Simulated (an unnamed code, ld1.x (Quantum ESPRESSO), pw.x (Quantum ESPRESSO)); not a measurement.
## What a changed setting does to a pw.x run (diamond Hf)

Potential: norm-conserving RRKJ (Kleinman–Bylander form), ld1.x (Quantum ESPRESSO) 7.5, PBE; core [Xe] 4f14, reference 5d2.5 6s1.5 6p0; waves: 6p (bound, empty): rc 4.20 bohr; 5d (bound): rc 2.75 bohr; 6s (bound): rc 3.05 bohr; local part: the s channel; core correction: Bessel-smoothed model core inside 1.35 bohr.

The reference run (k-mesh 8³, cutoffs 50/200 Ry, Fermi–Dirac 0.01 Ry, mixing_beta 0.4, conv_thr 1e-9, no spin) gives 0.03 GPa at 35.245 Å³/atom, where all-electron LAPW gives 0.00 GPa. This run, with its own iteration cap, changes tot_charge to -2, a wrong or extreme entry chosen on purpose.

```
&control
  calculation='scf', prefix='x', pseudo_dir='./', outdir='./tmp', tstress=.true., disk_io='none'
/
&system
  ibrav=0, nat=2, ntyp=1, ecutwfc=50, ecutrho=200, nbnd=11,
  occupations='smearing', smearing='fd', degauss=0.01, tot_charge=-2
/
&electrons
  conv_thr=1e-09, mixing_beta=0.4, electron_maxstep=70
/
ATOMIC_SPECIES
Hf 1.0 Hf.UPF
CELL_PARAMETERS angstrom
  0.00000000 3.27868106 3.27868106
  3.27868106 0.00000000 3.27868106
  3.27868106 3.27868106 0.00000000
ATOMIC_POSITIONS crystal
Hf 0.0000 0.0000 0.0000
Hf 0.2500 0.2500 0.2500
K_POINTS automatic
8 8 8 0 0 0
```

```bash
pw.x < Hf.scf.in > Hf.scf.out
```

How does the run end?

It converges in 13 iterations; the free energy moves by +4.32 eV/atom and the pressure by +32.90 GPa. The cell is charged against a uniform background, so energy and pressure depend on the zero of the potential and are not those of the crystal.

```
Message from routine setup:
     using ibrav=0 with symmetry is DISCOURAGED, use correct ibrav instead
     lattice parameter (alat)  =       8.7622  a.u.
     unit-cell volume          =     475.6901 (a.u.)^3
     number of electrons       =        10.00
     number of Kohn-Sham states=           11
     kinetic-energy cutoff     =      50.0000  Ry
     charge density cutoff     =     200.0000  Ry
     scf convergence threshold =      1.0E-09
     Exchange-correlation= PBE
     number of k points=    29  Fermi-Dirac smearing, width (Ry)=  0.0100
     iteration #  1     ecut=    50.00 Ry     beta= 0.40
     total energy              =     -78.79286085 Ry
     estimated scf accuracy    <       0.14461515 Ry
     iteration #  2     ecut=    50.00 Ry     beta= 0.40
     total energy              =     -78.79764344 Ry
     estimated scf accuracy    <       0.01843757 Ry
     iteration #  3     ecut=    50.00 Ry     beta= 0.40
     total energy              =     -78.80397243 Ry
     estimated scf accuracy    <       0.00322620 Ry
     [... 7 iterations left out ...]
     iteration # 11     ecut=    50.00 Ry     beta= 0.40
     total energy              =     -78.80476189 Ry
     estimated scf accuracy    <          1.3E-09 Ry
     iteration # 12     ecut=    50.00 Ry     beta= 0.40
     total energy              =     -78.80476189 Ry
     estimated scf accuracy    <          2.1E-09 Ry
     iteration # 13     ecut=    50.00 Ry     beta= 0.40
     the Fermi energy is     4.5726 ev
!    total energy              =     -78.80476189 Ry
     estimated scf accuracy    <          4.1E-12 Ry
     smearing contrib. (-TS)   =      -0.02071707 Ry
     The total energy is F=E-TS. E is the sum of the following terms:
     one-electron contribution =       9.06602010 Ry
     hartree contribution      =       0.84251440 Ry
     xc contribution           =     -74.78176228 Ry
     ewald contribution        =     -13.91081704 Ry
     convergence has been achieved in  13 iterations
          total   stress  (Ry/bohr**3)                   (kbar)     P=      329.30
     Message from routine punch:
     Nothing written, as per user request (disk_io='none')
```

The run took about 10 s on one core of a shared host (AMD EPYC 9R14, 96 threads, 370 GiB, load 14).
